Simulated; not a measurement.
## Cs$_{2}$SiAs$_{2}$: reading a single point

```
Cs Si As
1.0
     0.00000    0.00000    6.70912
     7.07145   -3.73088    3.35456
     7.07145    3.73088   -3.35456
Cs Si As
4 2 4
Direct
  0.34000 0.01290 0.69290
  0.66000 0.98710 0.30710
  0.16000 0.69290 0.01290
  0.84000 0.30710 0.98710
  0.25000 0.50000 0.50000
  0.75000 0.50000 0.50000
  0.32520 0.77300 0.42340
  0.67480 0.22700 0.57660
  0.17480 0.42340 0.77300
  0.82520 0.57660 0.22700
```

Single point with PBE, no spin polarisation. Cutoff 420 eV, PAW datasets, 6×6×6 Γ-centred k mesh, fermi-dirac filling (width 0.1 eV).

Charges: Bader charges in e: Cs +0.70, Si +0.48, As -0.95. In the mean Cs gives up most and As takes most.
Formation energy: -0.41 eV an atom against the elements' usual phases (free molecules for gases, crystals otherwise, with no correction for O₂ or N₂), so it is bound against them; other compounds may still compete. Relaxing would lower it.
Electronic structure: The gap is 0.78 eV, indirect (the least direct gap found is 1.30 eV).
Band edges: Within 0.7 eV of the edges, the states project mainly on As p (92 %) below the gap and on As p (46 %) and Si s (23 %) above it.

Origin: a known structure type with other elements, at an estimated volume, so it need not be a known compound.

Timing: the run behind this (10 atoms in its input) took 3.5 min of wall time on one thread (processor not recorded). The program was a development build.
